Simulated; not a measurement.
# ZnH2O2: one candidate of a structure search, part 2 of 2

Aim: relax a trial structure of ZnH2O2 and see where it ends.

DFT PBE, scalar-relativistic, plane waves, PAW. The steps go on from the part before.

**4. Final relaxation**

The end of the coarse run is the new start.

File input.yaml:

```yaml
crystal:
  lattice:
    - [3.2410727778, 0.0, 0.0]
    - [-1.6205363889, 2.8068513611, 0.0]
    - [0.0, 0.0, 31.89854024]
  atoms:
    - { symbol: Zn, position: [0.0, 0.0, 0.297819271] }
    - { symbol: H, position: [0.6666666667, 0.3333333333, 0.2353006491] }
    - { symbol: H, position: [0.3333333333, 0.6666666667, 0.3603378929] }
    - { symbol: O, position: [0.3333333333, 0.6666666667, 0.330015197] }
    - { symbol: O, position: [0.6666666667, 0.3333333333, 0.265623345] }
  periodic: [true, true, false]
basis:
  ecutwfc: 420
kpoints:
  mp_grid: { grid: [12, 12, 1] }
hamiltonian:
  xc: pbe
scf:
  occupations: { method: gaussian, width: 0.02 }
output:
  forces: true
  stress: true
  eigenvalues: true
  write_density: true
  write_potential: true
  elf: true
  volumetric_format: npy
relax:
  adjacent_minimum: "off"
  f_tol: 0.01
  max_steps: 80
  cell: { stress_2d_tol: 0.02 }
```

Started as:

```sh
> dft run input.yaml --threads 1 --pin off --max-ram 2048MiB --backend cpu --events-out ev --progress --plain --runs-dir out
```

Log, cut to the lines that bear on the results:

```text
Warning: RAYON_NUM_THREADS=1 ignored (pool sized by the plan → 1); use --threads N
[...]
Pseudopotentials: kind: paw
Pseudopotential: Zn, paw, valence charge 12, recommended cutoff 420 eV (normal), Zn.paw
Pseudopotential: H, paw, valence charge 1, recommended cutoff 420 eV (normal), H.paw
Pseudopotential: O, paw, valence charge 6, recommended cutoff 420 eV (normal), O.paw
Functional definition: PBE
[...]
Crystal: 5 atoms, lattice volume = 290.188 Å³
Basis set: ecut = 420 eV, 5795 PW (Γ), exchange–correlation on 48×48×432 points (8 copies of the dense FFT grid, shifted against one another)
[...]
WARN: The output density's exchange-correlation potential varies sharply where the density is thin. Do not read a vacuum level from v_tot or v_xc, or from such a field of the output density. On a cell that repeats whose density bears no net charge and no dipole along the vacuum's axis use [...]
  cell:  # Å, volume = 289.5186 Å³
    - [3.237334050345852, -3.519921956089388e-33, -2.708177342143914e-82]
    - [-1.618667025172926, 2.8036135281358785, -1.872470984320081e-82]
    - [-2.665379948175768e-81, -3.666832680593033e-81, 31.89854024]
  atoms:
    - { symbol: Zn, position: [7.518832257163464e-35, 2.7446126589848975e-35, 0.29781927099999994] }
    - { symbol: H, position: [0.6666666666666665, 0.33333333333333326, 0.23527261043089392] }
    - { symbol: H, position: [0.33333333333333326, 0.6666666666666665, 0.3603659315691059] }
    - { symbol: O, position: [0.33333333333333326, 0.6666666666666665, 0.33004693279338326] }
    - { symbol: O, position: [0.6666666666666665, 0.33333333333333326, 0.26559160920661656] }
```

Wall time 48 s (1 thread of Intel Xeon Platinum 8259CL at 2.50GHz (Skylake/Cascade Lake), shared host); peak memory 0.58 GiB.

Relaxation path:

```tsv
step	energy from step 1 (eV/cell)	largest force component (eV/Å)	area (Å²)
1	0.0000	0.0038	9.097
2	-0.0004	0.0036	9.086
3	-0.0006	0.0070	9.076
4	-0.0006	0.0003	9.076
5	0.0000	0.0002	9.076
```

Step 1 is the start. The plane-wave basis is chosen anew at step 5, where the geometry repeats and the energy can jump.

```tsv
	before	after
a (Å)	3.241	3.237
b (Å)	3.241	3.237
γ (°)	120.0	120.0
area (Å²/atom)	1.82	1.82
thickness between outermost nuclei (Å)	3.99	3.99
shortest distance (Å)	0.967	0.967
layer group	p-3m1 (No. 72)	p-3m1 (No. 72)
```

Density in a lattice plane of the grid's cell (edges 3.24 and 31.90 Å, at 0.333 of the third edge), which holds H and O.

Ten even steps from '0' (0.00 e/Å³) to '9' (3.34 e/Å³):
```
000000
000000
000000
000000
000000
000000
000000
000000
000000
000000
000000
000000
000000
010000
000393
000000
000000
000000
000000
000000
```
Columns run along the first of these edges and rows up along the second, over one cell in 6 and 20 even steps from the bottom left corner. Atoms in the plane (fractional): H at (0.67, 0.24), O at (0.67, 0.27).

ELF in the same plane.

Ten even steps from ' ' (0.00) to '@' (0.81):
```
            
            
            
            
            
            
            
            
            
            
            
            
--==--      
........::..
--  --%%@@%%
      ::==::
            
            
            
            
```
Columns run along the first of these edges and rows up along the second, over one cell in 6 and 20 even steps from the bottom left corner. Atoms in the plane (fractional): H at (0.67, 0.24), O at (0.67, 0.27).

Both are smooth fields of the valence electrons: close to the nuclei they are not physical.

The highest ELF values outside the cores: 0.98 at H; 0.86 beside O, off the lines to its neighbours, 0.6 Å from O.

**5. What came out**

What follows sums up all 2 parts.

| quantity | value |
| --- | --- |
| symmetry at the end (tolerance 0.02 Å) | layer group p-3m1 (No. 72) |
| relaxed cell | a = 3.237 Å, b = 3.237 Å, γ = 120.0° |
| area | 1.82 Å²/atom |
| thickness between outermost nuclei | 3.99 Å |
| energy over the elements (uncorrected; H, N, O, F and Cl as molecules) | -1.10 eV/atom |
| gap on the mesh | 2.37 eV |

The layer group p-3m1 (No. 72) is kept, at nearly the size of the first guess. A negative formation energy is needed for stability but isn't enough; other structures and compounds were not set against it here. No finished test with a distortion of lower symmetry is shown, so the end may be a saddle point.
